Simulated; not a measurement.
Crystal: Te, diamond type, 2 atoms in the cell.

The calculation used r²SCAN, all-electron LAPW, point nucleus.

k-mesh 8×8×8 Γ-centred; Fermi–Dirac smearing of 0.1 eV; no spin polarisation; no spin–orbit coupling.

| V (Å³/atom) | a (Å) | E − E(min) (meV/atom) | P (GPa) |
| --- | --- | --- | --- |
| 42.701 | 6.9905 | 18.52 | 2.16 |
| 44.094 | 7.0657 | 4.76 | 1.04 |
| 45.486 | 7.1393 | 0.00 | 0.08 |
| 46.878 | 7.2114 | 2.90 | -0.73 |
| 48.271 | 7.2821 | 12.30 | -1.42 |

Q: Fit a third-order Birch–Murnaghan equation of state to the energies.

A: V₀ = 45.619 Å³/atom (a₀ = 7.146 Å), B₀ = 28.3 GPa, B₀′ = 4.32.

This cubic structure is a model: it isn't the usual form of the substance at ambient conditions, and such phases are metastable or hypothetical. The k-mesh is modest, so these values aren't fully converged in k.
